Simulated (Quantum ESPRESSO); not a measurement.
# MgS, zinc blende or diamond type, strained in the (001) plane, stepped through biaxial strain in the plane, part 4 of 6

Aim: how the results for MgS, zinc blende or diamond type, strained in the (001) plane change with biaxial strain in the plane.

Quantum ESPRESSO 7.5; plane-wave DFT, PBE, GBRV ultrasoft pseudopotentials.

So far. Step 2 (Relaxing cell and ions of the reference):  The last row is no step: it is a fresh SCF in the final cell with a new plane-wave basis, +0 meV from the row before. Step 3 (Relaxing cell and ions, -4 %):  The last row is no step: it is a fresh SCF in the final cell with a new plane-wave basis, -1 meV from the row before.

The structure was built from a prototype and need not be the compound's stable phase.

### 6. Relaxing cell and ions, -3 %

m1.relax.in reads:

```
&control
  prefix = 'm1.relax'
  outdir = './out'
  pseudo_dir = './pseudo'
  nstep = 40
  forc_conv_thr = 0.001
  calculation = 'vc-relax'
/
&system
  ibrav = 0
  nat = 4
  ntyp = 2
  ecutwfc = 50
  ecutrho = 250
  occupations = 'fixed'
/
&electrons
  conv_thr = 1e-10
  mixing_beta = 0.6
  electron_maxstep = 120
/
&ions
/
&cell
  cell_dofree = 'z'
  press_conv_thr = 0.3
/
ATOMIC_SPECIES
  Mg  24.3050  mg_pbe_v1.4.uspp.F.UPF
  S   32.0600  s_pbe_v1.4.uspp.F.UPF
CELL_PARAMETERS angstrom
  3.90653925335000 0.00000000000000 0.00000000000000
  0.00000000000000 3.90653925335000 0.00000000000000
  0.00000000000000 0.00000000000000 5.69506109300000
ATOMIC_POSITIONS crystal
  Mg  0.000000000000 0.000000000000 0.000000000000
  S   0.500000000000 0.000000000000 0.250000011500
  Mg  0.500000000000 0.500000000000 0.500000000000
  S   0.000000000000 0.500000000000 0.749999988500
K_POINTS automatic
  6 6 6 0 0 0
```

Started as:

```sh
$ OMP_NUM_THREADS=1 mpirun -n 4 pw.x -nk 4 -in m1.relax.in > m1.relax.out
```

What it wrote:

```text
[banner, memory and clock lines left out]
Program PWSCF v.7.5 starts
[...]
Message from routine setup:
[...]
number of electrons       =        32.00
     number of Kohn-Sham states=           16
     kinetic-energy cutoff     =      50.0000  Ry
     charge density cutoff     =     250.0000  Ry
[...]
number of k points=    40
[...]
Dense  grid:    39227 G-vectors     FFT dimensions: (  40,  40,  60)
[...]
Starting wfcs are   18 randomized atomic wfcs
[...]
estimated scf accuracy    <       0.39901625 Ry
[...]
estimated scf accuracy    <       0.03763908 Ry
[...]
estimated scf accuracy    <       0.00323952 Ry
[...]
estimated scf accuracy    <       0.00059201 Ry
[...]
estimated scf accuracy    <       0.00009203 Ry
[...]
estimated scf accuracy    <       0.00000652 Ry
[...]
estimated scf accuracy    <       0.00000142 Ry
[...]
estimated scf accuracy    <       0.00000078 Ry
[...]
estimated scf accuracy    <       0.00000002 Ry
[...]
estimated scf accuracy    <          3.0E-09 Ry
[...]
estimated scf accuracy    <          4.1E-09 Ry
[...]
estimated scf accuracy    <          2.4E-09 Ry
[...]
estimated scf accuracy    <          2.3E-10 Ry
[...]
highest occupied level (ev):     3.4015
!    total energy              =    -299.25845001 Ry
     estimated scf accuracy    <          7.2E-12 Ry
[...]
one-electron contribution =    -226.38201024 Ry
     hartree contribution      =     114.60881041 Ry
     xc contribution           =     -50.97132944 Ry
     ewald contribution        =    -136.51392073 Ry
     convergence has been achieved in  14 iterations
[...]
Total force =     0.000000     Total SCF correction =     0.000001
[...]
estimated scf accuracy    <       0.00000583 Ry
[...]
estimated scf accuracy    <       0.00000072 Ry
[...]
estimated scf accuracy    <       0.00000003 Ry
[...]
estimated scf accuracy    <          4.7E-09 Ry
[...]
estimated scf accuracy    <          4.3E-10 Ry
[...]
highest occupied level (ev):     3.3596
!    total energy              =    -299.25916106 Ry
     estimated scf accuracy    <          5.2E-12 Ry
[...]
one-electron contribution =    -226.77200390 Ry
     hartree contribution      =     114.73573134 Ry
     xc contribution           =     -50.96154184 Ry
     ewald contribution        =    -136.26134667 Ry
     convergence has been achieved in   6 iterations
[...]
Total force =     0.000000     Total SCF correction =     0.000000
[...]
WARNING: bfgs curvature condition failed, Theta= 0.942
[...]
estimated scf accuracy    <       0.00001325 Ry
[...]
estimated scf accuracy    <       0.00000162 Ry
[...]
estimated scf accuracy    <       0.00000006 Ry
[...]
estimated scf accuracy    <       0.00000001 Ry
[...]
estimated scf accuracy    <          1.1E-09 Ry
[...]
estimated scf accuracy    <          1.0E-11 Ry
[...]
estimated scf accuracy    <          2.4E-12 Ry
[...]
highest occupied level (ev):     3.2981
!    total energy              =    -299.26001109 Ry
     estimated scf accuracy    <          3.9E-14 Ry
[...]
one-electron contribution =    -227.34717518 Ry
     hartree contribution      =     114.92235058 Ry
     xc contribution           =     -50.94696260 Ry
     ewald contribution        =    -135.88822389 Ry
     convergence has been achieved in   8 iterations
[...]
Total force =     0.000000     Total SCF correction =     0.000000
[...]
estimated scf accuracy    <       0.00003013 Ry
[...]
estimated scf accuracy    <       0.00000362 Ry
[...]
estimated scf accuracy    <       0.00000015 Ry
[...]
estimated scf accuracy    <       0.00000002 Ry
[...]
estimated scf accuracy    <          1.5E-09 Ry
[...]
estimated scf accuracy    <          2.5E-11 Ry
[...]
estimated scf accuracy    <          1.9E-12 Ry
[...]
highest occupied level (ev):     3.2093
!    total energy              =    -299.26080429 Ry
     estimated scf accuracy    <          1.6E-13 Ry
[...]
one-electron contribution =    -228.18846232 Ry
     hartree contribution      =     115.19404835 Ry
     xc contribution           =     -50.92530892 Ry
     ewald contribution        =    -135.34108139 Ry
     convergence has been achieved in   8 iterations
[...]
Total force =     0.000000     Total SCF correction =     0.000000
[...]
estimated scf accuracy    <       0.00002369 Ry
[...]
estimated scf accuracy    <       0.00000281 Ry
[...]
estimated scf accuracy    <       0.00000012 Ry
[...]
estimated scf accuracy    <       0.00000002 Ry
[...]
estimated scf accuracy    <          1.2E-09 Ry
[...]
estimated scf accuracy    <          2.1E-11 Ry
[...]
estimated scf accuracy    <          1.6E-12 Ry
[...]
highest occupied level (ev):     3.1350
!    total energy              =    -299.26103077 Ry
     estimated scf accuracy    <          1.9E-13 Ry
[...]
one-electron contribution =    -228.90991397 Ry
     hartree contribution      =     115.42581757 Ry
     xc contribution           =     -50.90642143 Ry
     ewald contribution        =    -134.87051295 Ry
     convergence has been achieved in   8 iterations
[...]
Total force =     0.000000     Total SCF correction =     0.000000
[...]
estimated scf accuracy    <          6.4E-09 Ry
[...]
estimated scf accuracy    <          7.8E-10 Ry
[...]
estimated scf accuracy    <          3.2E-11 Ry
[...]
estimated scf accuracy    <          7.2E-12 Ry
[...]
highest occupied level (ev):     3.1339
!    total energy              =    -299.26103083 Ry
     estimated scf accuracy    <          5.6E-13 Ry
[...]
one-electron contribution =    -228.92160857 Ry
     hartree contribution      =     115.42956195 Ry
     xc contribution           =     -50.90611212 Ry
     ewald contribution        =    -134.86287209 Ry
     convergence has been achieved in   5 iterations
[...]
Total force =     0.000000     Total SCF correction =     0.000000
[...]
number of electrons       =        32.00
     number of Kohn-Sham states=           16
     kinetic-energy cutoff     =      50.0000  Ry
     charge density cutoff     =     250.0000  Ry
[...]
number of k points=    40
[...]
Dense  grid:    40725 G-vectors     FFT dimensions: (  40,  40,  60)
[...]
Starting wfcs are   18 randomized atomic wfcs
[...]
estimated scf accuracy    <       0.36873578 Ry
[...]
estimated scf accuracy    <       0.02875863 Ry
[...]
estimated scf accuracy    <       0.00224424 Ry
[...]
estimated scf accuracy    <       0.00014422 Ry
[...]
estimated scf accuracy    <       0.00000181 Ry
[...]
estimated scf accuracy    <       0.00000258 Ry
[...]
estimated scf accuracy    <       0.00000048 Ry
[...]
estimated scf accuracy    <       0.00000002 Ry
[...]
estimated scf accuracy    <          5.9E-10 Ry
[...]
estimated scf accuracy    <          1.7E-10 Ry
[...]
highest occupied level (ev):     3.1339
!    total energy              =    -299.26109704 Ry
     estimated scf accuracy    <          1.9E-13 Ry
[...]
one-electron contribution =    -228.92135189 Ry
     hartree contribution      =     115.42917798 Ry
     xc contribution           =     -50.90605105 Ry
     ewald contribution        =    -134.86287208 Ry
     convergence has been achieved in  11 iterations
[...]
Total force =     0.000000     Total SCF correction =     0.000001
[...]
```

Elapsed: 85 s, on 4 MPI ranks of Arm Neoverse V1, shared host; peak memory 0.44 GiB; 5.6 min of CPU time.

Step by step:

| step | energy less that of the first step (eV) | largest force (eV/Å) | volume (Å³) |
| --- | --- | --- | --- |
| 1 | 0.0000 | 0.0000 | 86.91 |
| 2 | -0.0097 | 0.0000 | 87.41 |
| 3 | -0.0212 | 0.0000 | 88.16 |
| 4 | -0.0320 | 0.0000 | 89.28 |
| 5 | -0.0351 | 0.0000 | 90.26 |
| 6 | -0.0351 | 0.0000 | 90.28 |
| 7 | -0.0360 | 0.0000 | 90.28 |

| conventional cell, symmetrised | before | after | change |
| --- | --- | --- | --- |
| a (Å) | 3.907 | 3.907 | -0.0 % |
| b (Å) | 3.907 | 3.907 | -0.0 % |
| c (Å) | 5.695 | 5.916 | +3.9 % |
| volume (Å³/atom) | 21.73 | 22.57 | +3.9 % |

 The last row is no step: it is a fresh SCF in the final cell with a new plane-wave basis, -1 meV from the row before.

Read from the output:

```
free energy                    : -4071.6546 eV
valence top, on the run's zero : 3.134 eV
```

### 7. Ground state, -3 %

m1.scf.in reads:

```
&control
  prefix = 'm1.scf'
  outdir = './out'
  pseudo_dir = './pseudo'
  calculation = 'scf'
  tprnfor = .true.
/
&system
  ibrav = 0
  nat = 4
  ntyp = 2
  ecutwfc = 40
  ecutrho = 200
  occupations = 'fixed'
  nbnd = 20
/
&electrons
  conv_thr = 1e-09
  mixing_beta = 0.6
  electron_maxstep = 120
/
ATOMIC_SPECIES
  Mg  24.3050  mg_pbe_v1.4.uspp.F.UPF
  S   32.0600  s_pbe_v1.4.uspp.F.UPF
CELL_PARAMETERS angstrom
  3.90653925300000 0.00000000000000 0.00000000000000
  0.00000000000000 3.90653925300000 0.00000000000000
  0.00000000000000 0.00000000000000 5.91572100000000
ATOMIC_POSITIONS crystal
  Mg  0.000000000000 0.000000000000 0.000000000000
  S   0.500000000000 0.000000000000 0.249999999500
  Mg  0.500000000000 0.500000000000 0.500000000000
  S   0.000000000000 0.500000000000 0.750000000500
K_POINTS automatic
  6 6 6 0 0 0
```

Started as:

```sh
$ OMP_NUM_THREADS=1 mpirun -n 4 pw.x -nk 4 -in m1.scf.in > m1.scf.out
```

What it wrote:

```text
[banner, memory and clock lines left out]
Program PWSCF v.7.5 starts
[...]
Message from routine setup:
[...]
number of electrons       =        32.00
     number of Kohn-Sham states=           20
     kinetic-energy cutoff     =      40.0000  Ry
     charge density cutoff     =     200.0000  Ry
[...]
number of k points=    40
[...]
Dense  grid:    29151 G-vectors     FFT dimensions: (  36,  36,  54)
[...]
Starting wfcs are   18 randomized atomic wfcs +    2 random wfcs
[...]
estimated scf accuracy    <       0.37480769 Ry
[...]
estimated scf accuracy    <       0.03440521 Ry
[...]
estimated scf accuracy    <       0.00253951 Ry
[...]
estimated scf accuracy    <       0.00013378 Ry
[...]
estimated scf accuracy    <       0.00000193 Ry
[...]
estimated scf accuracy    <       0.00000022 Ry
[...]
estimated scf accuracy    <       0.00000005 Ry
[...]
estimated scf accuracy    <          3.8E-09 Ry
[...]
highest occupied, lowest unoccupied level (ev):     3.1341    6.5226
!    total energy              =    -299.26062907 Ry
     estimated scf accuracy    <          6.5E-10 Ry
[...]
one-electron contribution =    -228.92491589 Ry
     hartree contribution      =     115.43408209 Ry
     xc contribution           =     -50.90692317 Ry
     ewald contribution        =    -134.86287210 Ry
     convergence has been achieved in   9 iterations
[...]
Total force =     0.000004     Total SCF correction =     0.000034
[...]
```

Wall time 9.8 s (4 MPI ranks); peak memory 0.35 GiB.

Read from the output:

```
free energy                          : -4071.6483 eV
conduction bottom, on the run's zero : 6.523 eV
gap by band count                    : 3.389 eV
```

### 8. Complex bands with pwcond.x, -3 %

m1.cbs.in reads:

```
&inputcond
  outdir = './out'
  prefixl = 'm1.scf'
  band_file = 'm1.cbs'
  ikind = 0
  ewind = 4.0
  epsproj = 1e-05
  nz1 = 7
  energy0 = 5.55
  denergy = -0.15
/
3
  0.00000000 0.00000000 1.00000000
  0.50000000 0.00000000 1.00000000
  0.50000000 0.50000000 1.00000000
45
```

Started as:

```sh
$ OMP_NUM_THREADS=1 mpirun -n 4 pwcond.x -in m1.cbs.in > m1.cbs.out
```

What it wrote:

```text
[banner, memory and clock lines left out]
Program PWCOND v.7.5 starts
[citation notice left out]

[...]
./out/m1.scf.save/

     IMPORTANT: XC functional enforced from input :
     Exchange-correlation= PBE
                           (   1   4   3   4   0   0   0)
     Any further DFT definition will be discarded
     Please, verify this is what you really want

     Reading collected, re-writing distributed wavefunctions

===== INPUT FILE containing the left lead =====

     GEOMETRY:

     lattice parameter (alat)  =       7.3823  a.u.
[...]
Right moving states:
   k1(2pi/a)   k2(2pi/a)   E-Ef (eV)
 Left moving states:
   k1(2pi/a)   k2(2pi/a)   E-Ef (eV)
[... further energies and points left out ...]
---  E-Ef =   -0.9000000  k =    0.5000000   0.5000000
---  ie =         44  ik =          3
 Nchannels of the left tip =            0
 Right moving states:
   k1(2pi/a)   k2(2pi/a)   E-Ef (eV)
 Left moving states:
   k1(2pi/a)   k2(2pi/a)   E-Ef (eV)

---  E-Ef =   -1.0500000  k =    0.5000000   0.5000000
---  ie =         45  ik =          3
 Nchannels of the left tip =            0
 Right moving states:
   k1(2pi/a)   k2(2pi/a)   E-Ef (eV)
 Left moving states:
   k1(2pi/a)   k2(2pi/a)   E-Ef (eV)

[...]
```

Run time: 2.8 min. Hardware: 4 MPI ranks; peak memory 0.3 GiB; 11 min of CPU time.

K across = (0, 0) in the cell's reciprocal vectors; values within 0.0025 1/Å of each other count once, columns are sorted by size at each energy, a dash where no further value was kept. Im kz of the slowest decaying states against energy, zero at the highest filled level of the SCF mesh:

| energy (eV) | decay 1 (Å⁻¹) | decay 2 (Å⁻¹) | decay 3 (Å⁻¹) |
| --- | --- | --- | --- |
| -1.05 | 0.316 | 0.862 | 1.36 |
| -0.90 | 0.102 | 0.85 | 1.34 |
| -0.75 | 0.837 | 1.33 | 1.83 |
| -0.45 | 0.811 | 1.30 | 1.81 |
| -0.30 | 0.797 | 1.29 | 1.80 |
| -0.15 | 0.07 | 0.784 | 1.27 |
| 0.00 | 0.03 | 0.127 | 0.77 |
| 0.15 | 0.162 | 0.244 | 0.756 |
| 0.45 | 0.205 | 0.392 | 0.727 |
| 0.60 | 0.22 | 0.439 | 0.713 |
| 0.75 | 0.232 | 0.475 | 0.698 |
| 0.90 | 0.24 | 0.506 | 0.682 |
| 1.05 | 0.247 | 0.531 | 0.666 |
| 1.20 | 0.251 | 0.552 | 0.65 |
| 1.50 | 0.254 | 0.585 | 0.616 |
| 1.65 | 0.253 | 0.598 | 1.09 |
| 1.80 | 0.251 | 0.579 | 0.609 |
| 1.95 | 0.246 | 0.56 | 0.619 |
| 2.10 | 0.24 | 0.54 | 0.626 |
| 2.40 | 0.222 | 0.497 | 0.638 |
| 2.55 | 0.209 | 0.473 | 0.642 |
| 2.70 | 0.194 | 0.448 | 0.645 |
| 2.85 | 0.176 | 0.422 | 0.647 |
| 3.00 | 0.153 | 0.393 | 0.648 |
| 3.30 | 0.076 | 0.327 | 0.647 |
| 3.45 | 0.287 | 0.645 | 0.842 |
| 3.60 | 0.24 | 0.643 | 0.818 |
| 3.75 | 0.179 | 0.64 | 0.793 |
| 3.90 | 0.078 | 0.636 | 0.766 |
| 4.05 | 0.632 | 0.739 | 1.43 |
| 4.35 | 0.621 | 0.68 | 1.40 |
| 4.50 | 0.614 | 0.648 | 1.38 |
| 4.65 | 0.606 | 0.614 | 1.37 |
| 4.80 | 0.578 | 0.598 | 1.35 |
| 4.95 | 0.539 | 0.589 | 1.34 |
| 5.25 | 0.1 | 0.45 | 0.569 |
| 5.40 | 0.124 | 0.396 | 0.558 |
| 5.55 | 0.141 | 0.334 | 0.546 |

(Part 4 of 6 ends here.)

[Logs are printed without paths, hosts, clocks, repeated set-up lines and the standing remarks that a program may print on its own settings, such as how far it seeks lower states.]

[Hosts, paths, dates, database ids (printed as entryN), source tags and the programs' standing remarks are cut or masked in the printed files.]

[Maps of the electrostatic potential energy from the unnamed code leave out the sawtooth potential of an applied field or a dipole correction, so their vacuum need not be flat; planar profiles and work functions include it.]
